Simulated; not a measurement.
# TlS: a short molecular-dynamics run, part 2 of 2

A trajectory of TlS, an element-swapped structure with 6 atoms that was not relaxed first: 20 steps of 1 fs under a Langevin thermostat at 300 K.

DFT PBEsol, plane waves, PAW, scalar-relativistic, no spin polarisation.

### 3 More of the same log

Output, continued:

```text
SCF iter   4: F=—  HF=-36541.797061 eV  |F-HF|=—  |Δ(HF+E_count)|=   3.17e-8  S|Δr|=    0.00e0  Δρ=2.03e-6  dr2=3.16e-8  ethr=5.19e-10  ⟨swp⟩=1.0  Hψ=664  notcnv=0  defer=36
SCF iter   5: F=-36541.797061 eV  HF=-36541.797061 eV  |F-HF|=6.69e-10  |Δ(HF+E_count)|=   2.33e-9  S|Δr|=    0.00e0  Δρ=7.03e-7  dr2=1.75e-9  ethr=1.05e-11  ⟨swp⟩=4.0  Hψ=2339  notcnv=0
SCF 8 converged in 5 iterations: F = -36541.797061 eV  dr2 = 1.75e-9
md step     7: t =     7.00 fs  T =   297.4 K  F+E_penalty+E_count = -36541.79706098 eV  E_kin = 0.230679 eV  (5 SCF iters)
SCF iter   1: F=—  HF=-36541.808483 eV  |F-HF|=—  |Δ(HF+E_count)|=         —  Δρ=3.85e-5  dr2=4.34e-6  ethr=4.08e-7  ⟨swp⟩=3.0  Hψ=1979  notcnv=0  defer=36
preconditioner: auto → Kerker (q_TF=auto, 2.314 Å⁻¹)  [metal: Δε(μ)=0.006 eV  Ē_g=11.329 eV  σ=0.010 eV  W_gap=0.46  n_scr=36 (ndim 8)  ℏωp=22.7 eV  f_vac=0.000  D(μ)=32.59/eV (n_scr^D=624)]
SCF iter   2: F=—  HF=-36541.808485 eV  |F-HF|=—  |Δ(HF+E_count)|=   2.11e-6  S|Δr|=    0.00e0  Δρ=1.25e-5  dr2=3.46e-7  ethr=7.61e-9  ⟨swp⟩=1.0  Hψ=860  notcnv=0  defer=36
SCF iter   3: F=—  HF=-36541.808485 eV  |F-HF|=—  |Δ(HF+E_count)|=   5.63e-8  S|Δr|=    0.00e0  Δρ=3.41e-6  dr2=3.18e-8  ethr=6.07e-10  ⟨swp⟩=2.5  Hψ=1235  notcnv=0  defer=36
SCF iter   4: F=-36541.808485 eV  HF=-36541.808485 eV  |F-HF|=5.89e-10  |Δ(HF+E_count)|=   1.71e-9  S|Δr|=    0.00e0  Δρ=9.88e-7  dr2=2.98e-9  ethr=1.05e-11  ⟨swp⟩=4.0  Hψ=2498  notcnv=0
SCF 9 converged in 4 iterations: F = -36541.808485 eV  dr2 = 2.98e-9
md step     8: t =     8.00 fs  T =   324.9 K  F+E_penalty+E_count = -36541.80848499 eV  E_kin = 0.251997 eV  (4 SCF iters)
SCF iter   1: F=—  HF=-36541.821923 eV  |F-HF|=—  |Δ(HF+E_count)|=         —  Δρ=3.99e-5  dr2=1.08e-5  ethr=7.61e-8  ⟨swp⟩=3.1  Hψ=2191  notcnv=0  defer=36
preconditioner: auto → Resta (q_TF=auto, 2.314 Å⁻¹)  ε∞=5.0  [insulator: Δε(μ)=0.007 eV  Ē_g=11.327 eV  σ=0.010 eV  W_gap=0.51  n_scr=36 (ndim 8)  ℏωp=22.7 eV  f_vac=0.000  D(μ)=27.63/eV (n_scr^D=472)  ε∞_Penn≈5.0]
SCF iter   2: F=—  HF=-36541.821926 eV  |F-HF|=—  |Δ(HF+E_count)|=   2.97e-6  S|Δr|=    0.00e0  Δρ=1.20e-5  dr2=2.68e-7  ethr=1.90e-8  ⟨swp⟩=1.0  Hψ=860  notcnv=0  defer=36
preconditioner: auto → Kerker (q_TF=auto, 2.314 Å⁻¹)  [metal: Δε(μ)=0.007 eV  Ē_g=11.327 eV  σ=0.010 eV  W_gap=0.50  n_scr=36 (ndim 8)  ℏωp=22.7 eV  f_vac=0.000  D(μ)=27.75/eV (n_scr^D=484)]
SCF iter   3: F=—  HF=-36541.821924 eV  |F-HF|=—  |Δ(HF+E_count)|=   1.17e-6  S|Δr|=    0.00e0  Δρ=3.41e-6  dr2=2.68e-8  ethr=4.71e-10  ⟨swp⟩=3.0  Hψ=1262  notcnv=0  defer=36
SCF iter   4: F=-36541.821924 eV  HF=-36541.821924 eV  |F-HF|=3.35e-10  |Δ(HF+E_count)|=   1.13e-9  S|Δr|=    0.00e0  Δρ=1.27e-6  dr2=3.74e-9  ethr=1.05e-11  ⟨swp⟩=4.0  Hψ=2208  notcnv=0
SCF 10 converged in 4 iterations: F = -36541.821924 eV  dr2 = 3.74e-9
md step     9: t =     9.00 fs  T =   359.5 K  F+E_penalty+E_count = -36541.82192436 eV  E_kin = 0.278800 eV  (4 SCF iters)
[... from here on, the SCF cycles and remarks between the steps are left out ...]
md step    10: t =    10.00 fs  T =   345.4 K  F+E_penalty+E_count = -36541.83574657 eV  E_kin = 0.267876 eV  (5 SCF iters)
md step    11: t =    11.00 fs  T =   353.9 K  F+E_penalty+E_count = -36541.84980739 eV  E_kin = 0.274465 eV  (4 SCF iters)
md step    12: t =    12.00 fs  T =   330.9 K  F+E_penalty+E_count = -36541.86421158 eV  E_kin = 0.256630 eV  (4 SCF iters)
md step    13: t =    13.00 fs  T =   329.9 K  F+E_penalty+E_count = -36541.87821172 eV  E_kin = 0.255824 eV  (4 SCF iters)
md step    14: t =    14.00 fs  T =   337.2 K  F+E_penalty+E_count = -36541.89258655 eV  E_kin = 0.261503 eV  (4 SCF iters)
md step    15: t =    15.00 fs  T =   338.8 K  F+E_penalty+E_count = -36541.90790549 eV  E_kin = 0.262746 eV  (4 SCF iters)
md step    16: t =    16.00 fs  T =   352.3 K  F+E_penalty+E_count = -36541.92375971 eV  E_kin = 0.273195 eV  (4 SCF iters)
md step    17: t =    17.00 fs  T =   384.9 K  F+E_penalty+E_count = -36541.94058772 eV  E_kin = 0.298518 eV  (3 SCF iters)
md step    18: t =    18.00 fs  T =   450.8 K  F+E_penalty+E_count = -36541.95924629 eV  E_kin = 0.349619 eV  (4 SCF iters)
md step    19: t =    19.00 fs  T =   452.5 K  F+E_penalty+E_count = -36541.97890364 eV  E_kin = 0.350970 eV  (4 SCF iters)
iter 1 solved again at ethr=6.96e-7 eV; its pass at ethr=3.10e-3 eV (dr2=3.97e-4 eV) is discarded
SCF iter   1: F=—  HF=-36541.998951 eV  |F-HF|=—  |Δ(HF+E_count)|=         —  Δρ=2.29e-4  dr2=1.49e-4  ethr=6.96e-7  ⟨swp⟩=3.0  Hψ=4071  notcnv=0
preconditioner: auto → Resta (q_TF=auto, 2.314 Å⁻¹)  ε∞=5.0  [insulator: Δε(μ)=0.016 eV  Ē_g=11.307 eV  σ=0.010 eV  W_gap=0.78  n_scr=36 (ndim 8)  ℏωp=22.7 eV  f_vac=0.000  D(μ)=9.29/eV (n_scr^D=94)  ε∞_Penn≈5.0]
SCF iter   2: F=—  HF=-36541.998940 eV  |F-HF|=—  |Δ(HF+E_count)|=   1.06e-5  S|Δr|=    0.00e0  Δρ=1.13e-4  dr2=3.21e-5  ethr=2.61e-7  ⟨swp⟩=1.0  Hψ=700  notcnv=0
SCF iter   3: F=—  HF=-36541.998961 eV  |F-HF|=—  |Δ(HF+E_count)|=   2.10e-5  S|Δr|=    0.00e0  Δρ=1.92e-5  dr2=1.08e-6  ethr=5.62e-8  ⟨swp⟩=1.1  Hψ=701  notcnv=0
SCF iter   4: F=—  HF=-36541.998955 eV  |F-HF|=—  |Δ(HF+E_count)|=   5.76e-6  S|Δr|=    0.00e0  Δρ=4.30e-6  dr2=2.78e-8  ethr=1.89e-9  ⟨swp⟩=2.7  Hψ=1166  notcnv=0
SCF iter   5: F=-36541.998955 eV  HF=-36541.998955 eV  |F-HF|=5.09e-10  |Δ(HF+E_count)|=   9.43e-9  S|Δr|=    0.00e0  Δρ=9.96e-7  dr2=2.87e-9  ethr=1.05e-11  ⟨swp⟩=4.0  Hψ=2494  notcnv=0
SCF 21 converged in 5 iterations: F = -36541.998955 eV  dr2 = 2.87e-9
md step    20: t =    20.00 fs  T =   469.3 K  F+E_penalty+E_count = -36541.99895531 eV  E_kin = 0.363958 eV  (5 SCF iters)
SCF converged after 5 iterations
Stability not checked: this state was not tested for a lower state beside it, because cold or Methfessel-Paxton smearing, or corrected tetrahedra, fill the levels in a way that the test cannot read (fill_not_monotonic; see scf.lower_state_search)
Free energy (F): -36541.998955 eV
Harris-Foulkes:  -36541.998955 eV  (|F-HF|=5.09e-10)
Internal energy: -36541.998956 eV  (E = F + TS)
E sigma→0 (E₀):  -36541.998955 eV
Entropy (-TS):   0.000000 eV (0.000 meV/atom)
Fermi energy:    7.461323 eV
--- Per-component energies (eV) ---
  E_band       = -42.549993
  E_kinetic    = 1320.703496
  E_local      = -3299.420669  (includes V_loc(G=0)·N_el)
  E_nonlocal   = 1046.470746
  E_hartree    = 1208.775877
  E_xc         = -970.062209
  E_vxc        = -682.912297  (∫ρ·V_xc dr)
  E_paw        = -31810.880539  (= ΣΔE_a)
  E_vpaw       = -844.943271  (= ΣTr[D̂ρ^β])
  E_aug_tail   = 0.000107  (compensation charges beyond the density's cutoff)
  E_ewald      = -4037.886407
  E_core_change = 0.300643  (= ΣΔE_core)
  E_smearing   = 0.000000  (= −TS)
  E_closure    = 0.000000  (closes the sum)
  Σ components = -36541.998955   (vs F -36541.998955, Δ=0.00e0)
--- Forces (eV/Å), atoms counted from 1 ---
  atom   1  Tl     0.76221548    -0.02142201    -0.09973427
  atom   2  Tl    -0.59919680     0.66746169     0.00485581
  atom   3  Tl    -0.35116316    -0.66552210    -0.22727724
  atom   4  S      1.18521568    -0.15251805     0.06603298
  atom   5  S     -0.42501741     0.94124947     0.16276803
  atom   6  S     -0.57205293    -0.76925162     0.09335516
  max |Σ_I F_I| component: 2.62e-6 eV/Å
--- MD trajectory: 20 steps, t = 0.0 → 20.0 fs ---
  final state: T = 469.3 K   F+E_penalty+E_count = -36541.99895531 eV   E_kin = 0.363958 eV
```

It took 49 s on 2 threads of an x86-64 CPU, shared host; peak memory 0.51 GiB.

### 4 What the atoms did

Every step; energies are changes from step 0; msd is the mean square displacement from the start, the centre of mass held:

```
time (fs)  T (K)  potential energy change (meV/atom)  msd S (Å²)  msd Tl (Å²)
      0.0    250                                 0.0       0.000        0.000
      1.0    201                                 0.0       0.000        0.000
      2.0    195                                -0.2       0.000        0.000
      3.0    198                                -0.4       0.000        0.000
      4.0    220                                -0.8       0.000        0.000
      5.0    236                                -1.4       0.000        0.000
      6.0    263                                -2.5       0.000        0.000
      7.0    297                                -3.9       0.001        0.000
      8.0    325                                -5.8       0.001        0.000
      9.0    359                                -8.1       0.001        0.000
     10.0    345                               -10.4       0.001        0.000
     11.0    354                               -12.7       0.001        0.001
     12.0    331                               -15.1       0.002        0.001
     13.0    330                               -17.5       0.002        0.001
     14.0    337                               -19.8       0.002        0.001
     15.0    339                               -22.4       0.002        0.001
     16.0    352                               -25.0       0.003        0.001
     17.0    385                               -27.8       0.003        0.001
     18.0    451                               -31.0       0.003        0.002
     19.0    453                               -34.2       0.004        0.002
     20.0    469                               -37.6       0.004        0.002
```

time (fs), T (K) and a bar:
```
      0.0        250 ######
      1.0        201 #
      2.0        195 
      3.0        198 
      4.0        220 ###
      5.0        236 #####
      6.0        263 #######
      7.0        297 ###########
      8.0        325 ##############
      9.0        359 ##################
     10.0        345 ################
     11.0        354 #################
     12.0        331 ###############
     13.0        330 ###############
     14.0        337 ################
     15.0        339 ################
     16.0        352 #################
     17.0        385 #####################
     18.0        451 ############################
     19.0        453 ############################
     20.0        469 ##############################
```

### 5 Snapshots as a file

Extended XYZ, with forces in eV/Å:

```xyz
6
Lattice="4.256 0.000 0.000 -2.128 3.686 0.000 0.000 0.000 9.759" Properties=species:S:1:pos:R:3:forces:R:3 pbc="T T T" time_fs=2.0 T=195 dE=-0.0010
Tl    1.421   -0.001    3.251    1.063   -0.009   -0.027
Tl   -0.710    1.231    6.509   -0.578    0.925    0.003
Tl    1.417    2.455    9.760   -0.540   -0.935   -0.032
S     0.895    0.006    8.131    1.352   -0.022    0.002
S    -0.452    0.770    1.622   -0.646    1.129    0.042
S     1.681    2.918    4.876   -0.652   -1.088    0.012
6
Lattice="4.256 0.000 0.000 -2.128 3.686 0.000 0.000 0.000 9.759" Properties=species:S:1:pos:R:3:forces:R:3 pbc="T T T" time_fs=5.0 T=236 dE=-0.0087
Tl    1.426   -0.003    3.249    1.038   -0.020   -0.066
Tl   -0.711    1.236    6.512   -0.630    0.900    0.014
Tl    1.417    2.450    9.760   -0.539   -0.921   -0.075
S     0.898    0.014    8.128    1.395   -0.048    0.006
S    -0.458    0.765    1.618   -0.621    1.095    0.096
S     1.683    2.928    4.872   -0.643   -1.005    0.025
6
Lattice="4.256 0.000 0.000 -2.128 3.686 0.000 0.000 0.000 9.759" Properties=species:S:1:pos:R:3:forces:R:3 pbc="T T T" time_fs=8.0 T=325 dE=-0.0350
Tl    1.431   -0.003    3.248    0.999   -0.009   -0.091
Tl   -0.713    1.243    6.517   -0.655    0.859    0.009
Tl    1.415    2.444    9.760   -0.524   -0.883   -0.124
S     0.905    0.023    8.125    1.408   -0.073    0.032
S    -0.467    0.763    1.614   -0.579    1.052    0.141
S     1.684    2.931    4.865   -0.649   -0.945    0.033
6
Lattice="4.256 0.000 0.000 -2.128 3.686 0.000 0.000 0.000 9.759" Properties=species:S:1:pos:R:3:forces:R:3 pbc="T T T" time_fs=10.0 T=345 dE=-0.0622
Tl    1.435   -0.003    3.246    0.964   -0.002   -0.099
Tl   -0.715    1.248    6.519   -0.652    0.824    0.003
Tl    1.413    2.440    9.761   -0.502   -0.854   -0.154
S     0.913    0.029    8.123    1.390   -0.087    0.046
S    -0.476    0.762    1.613   -0.550    1.033    0.159
S     1.683    2.932    4.861   -0.650   -0.914    0.046
6
Lattice="4.256 0.000 0.000 -2.128 3.686 0.000 0.000 0.000 9.759" Properties=species:S:1:pos:R:3:forces:R:3 pbc="T T T" time_fs=12.0 T=331 dE=-0.0907
Tl    1.439   -0.003    3.245    0.929   -0.001   -0.107
Tl   -0.717    1.252    6.522   -0.645    0.794   -0.004
Tl    1.410    2.436    9.762   -0.469   -0.824   -0.176
S     0.920    0.034    8.120    1.357   -0.101    0.054
S    -0.484    0.763    1.613   -0.524    1.022    0.165
S     1.681    2.933    4.857   -0.647   -0.890    0.068
6
Lattice="4.256 0.000 0.000 -2.128 3.686 0.000 0.000 0.000 9.759" Properties=species:S:1:pos:R:3:forces:R:3 pbc="T T T" time_fs=15.0 T=339 dE=-0.1344
Tl    1.444   -0.003    3.243    0.878   -0.008   -0.115
Tl   -0.720    1.259    6.526   -0.637    0.750   -0.003
Tl    1.407    2.430    9.764   -0.423   -0.772   -0.202
S     0.933    0.042    8.117    1.304   -0.122    0.060
S    -0.495    0.766    1.615   -0.489    1.001    0.171
S     1.678    2.934    4.853   -0.633   -0.850    0.088
6
Lattice="4.256 0.000 0.000 -2.128 3.686 0.000 0.000 0.000 9.759" Properties=species:S:1:pos:R:3:forces:R:3 pbc="T T T" time_fs=18.0 T=451 dE=-0.1857
Tl    1.450   -0.004    3.239    0.813   -0.016   -0.105
Tl   -0.723    1.267    6.529   -0.617    0.702   -0.001
Tl    1.403    2.424    9.766   -0.381   -0.713   -0.221
S     0.947    0.050    8.116    1.242   -0.141    0.064
S    -0.506    0.772    1.617   -0.456    0.971    0.170
S     1.673    2.931    4.851   -0.602   -0.803    0.092
6
Lattice="4.256 0.000 0.000 -2.128 3.686 0.000 0.000 0.000 9.759" Properties=species:S:1:pos:R:3:forces:R:3 pbc="T T T" time_fs=20.0 T=469 dE=-0.2255
Tl    1.455   -0.003    3.237    0.762   -0.021   -0.100
Tl   -0.725    1.272    6.531   -0.599    0.667    0.005
Tl    1.401    2.419    9.768   -0.351   -0.666   -0.227
S     0.958    0.055    8.114    1.185   -0.153    0.066
S    -0.515    0.780    1.618   -0.425    0.941    0.163
S     1.669    2.929    4.850   -0.572   -0.769    0.093
```

### 6 What came out

The summary covers parts 1 to 2.

| quantity | value |
| --- | --- |
| length | 20 steps of 1 fs |
| temperature, first and last step | 250 and 469 K |
| temperature, second half | mean 377 K, from 330 to 469 K |
| potential energy, second half | -23 meV/atom from the start |
| mean square displacement, second half | S 0.003, Tl 0.001 Å² |

In words: Against a set 300 K the second half averages 377 K, going from 345 to 469 K over that half; the potential energy of that half lies 23 meV/atom under the start, so the atoms have moved to lower-lying arrangements, and the energy set free heats the cell. The farthest move is 0.08 Å, against a mean nearest distance of 2.6 Å at the start: no atom has changed site so far. Settings off the usual here: scf.occupations.method, scf.occupations.width. 20 fs on 6 atoms is far too short and small for converged averages.
